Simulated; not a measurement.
These are results of an electronic-structure code, DFT PBE, scalar-relativistic, plane waves, PAW, not measurements. Settings: cutoff 420 eV, Γ-centred meshes spaced at most about 0.3 Å⁻¹, and about 0.25 Å⁻¹ or finer for metals (2π included), Gaussian smearing. Spin is collinear in cells that carry moments; the others ran without spin or lost their moments.

Each guess is relaxed in cell and atoms at zero pressure, on a coarse mesh first where it starts far from rest and then on a converged one. The steps can't lower the symmetry of the start, but it can rise. Energies are static (0 K, no zero-point motion).

Two unrelaxed guesses for SiB4N:

Guess 1.

```
CELL_PARAMETERS angstrom
2.98208 0.00000 0.00000
0.00000 2.98208 0.00000
0.00000 0.00000 5.13011
ATOMIC_POSITIONS crystal
Si 0.50000 0.50000 0.50000
B 0.50000 0.50000 0.78163
B 0.50000 0.50000 0.21837
B 0.50000 0.00000 0.50000
B 0.00000 0.50000 0.50000
N 0.00000 0.00000 0.00000
```

Guess 2.

```
CELL_PARAMETERS angstrom
0.00000 3.02951 3.02951
3.02951 0.00000 3.02951
3.02951 3.02951 0.00000
ATOMIC_POSITIONS crystal
Si 0.75000 0.75000 0.75000
B 0.87418 0.37527 0.37527
B 0.37527 0.37527 0.37527
B 0.37527 0.87418 0.37527
B 0.37527 0.37527 0.87418
N 0.00000 0.00000 0.00000
```

Question: Where do they end, and which end is lower?

Answer: Guess 2 ends lower, by 0.77 eV/atom. Guess 1: P4/mmm at 7.6 Å³/atom → P4/mmm at 14.3 Å³/atom; Guess 2: F-43m at 9.3 Å³/atom → F-43m at 7.2 Å³/atom. The shortest distance is 1.59 Å (B–B) in the end of guess 1 and 1.95 Å (B–B) in the end of guess 2. The end of guess 1 holds B–B pairs (shortest 1.59 Å); the end of guess 2 holds B–B bonds in all directions (shortest 1.95 Å). End of guess 1. Conventional cell: a = 3.922 Å, c = 5.561 Å. Si is surrounded by 6 B at 1.96–1.99 Å; B on a site of symmetry 4mm is surrounded by 1 B at 1.59 Å, 1 Si at 1.99 Å, 4 B at 2.79 Å and 4 N at 2.88 Å; N has 8 B at 2.88 Å (long against the sum of covalent radii); 1 more site not described. End of guess 2. Conventional cell: a = 5.580 Å. Around Si lie 12 B at 2.32 Å and 4 N at 2.42 Å; B has 6 B at 1.95–2.00 Å, 3 N at 2.31 Å and 3 Si at 2.32 Å; around N lie 12 B at 2.31 Å and 4 Si at 2.42 Å.

Ends held by symmetry can be saddle points. Neither end is the lowest form computed: that has space group P4mm (No. 99) and lies 1.70 eV/atom below the better end. Even the lowest of the cells shown lies +1.76 eV/atom against the elements. Another magnetic order may lie lower. Some types were kept out of the candidates beforehand, so the set may lack a known form.
